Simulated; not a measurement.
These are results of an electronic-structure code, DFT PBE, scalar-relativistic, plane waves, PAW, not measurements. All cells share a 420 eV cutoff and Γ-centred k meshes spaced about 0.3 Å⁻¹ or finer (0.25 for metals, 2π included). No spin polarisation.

This relaxed LaNbO cell comes from a structure search over trial cells.

```cif
data_structure
_symmetry_space_group_name_H-M 'P4/nmm:1'
_symmetry_Int_Tables_number 129
_cell_length_a 3.6047
_cell_length_b 3.6047
_cell_length_c 8.4253
_cell_angle_alpha 90.000
_cell_angle_beta 90.000
_cell_angle_gamma 90.000
_cell_volume 109.48
loop_
_atom_site_label
_atom_site_type_symbol
_atom_site_symmetry_multiplicity
_atom_site_Wyckoff_symbol
_atom_site_fract_x
_atom_site_fract_y
_atom_site_fract_z
_atom_site_occupancy
La1 La 2 c 0.50000 0.00000 0.83628 1
Nb1 Nb 2 c 0.00000 0.50000 0.56739 1
O1 O 2 c 0.00000 0.50000 0.83847 1
```

Q: Is this structure dynamically stable?

A: As far as tested, yes. The phonons on a 2×2×1 q mesh of the computed 6-atom cell show no imaginary mode. (Phonon run: 8×8×4 k mesh, Gaussian smearing of 0.10 eV.) After random moves of the atoms it relaxes back. The optical modes at Γ run from 82 to 304 cm⁻¹, and the highest mode on the mesh lies at 324 cm⁻¹. Around La lie 4 O at 2.55 Å, 1 O at 2.74 Å, 5 Nb at 3.40–3.41 Å and 8 La at 3.60–3.76 Å; around Nb lie 1 O at 2.28 Å, 4 Nb at 2.79 Å, 5 La at 3.40–3.41 Å and 4 Nb at 3.60 Å; around O lie 1 Nb at 2.28 Å, 4 La at 2.55 Å and 1 La at 2.74 Å. The phonon run warned that its eigensolver hadn't fully converged.

Phonons of metals hang on the k mesh and the smearing.

Wall-clock times, where recorded: PBE cell relaxation (6 atoms), 2 min on one thread; PBE phonon run, 6.2 min on 3 threads. They ran on Arm Neoverse V1. Launch command of the longer: `dft run input.yaml --threads 3 --pin off --max-ram 7680MiB --backend cpu --events-out ev --progress --plain --runs-dir out`. This isn't a like-for-like benchmark. The hosts were shared, so the times are rough. The program was a development build.
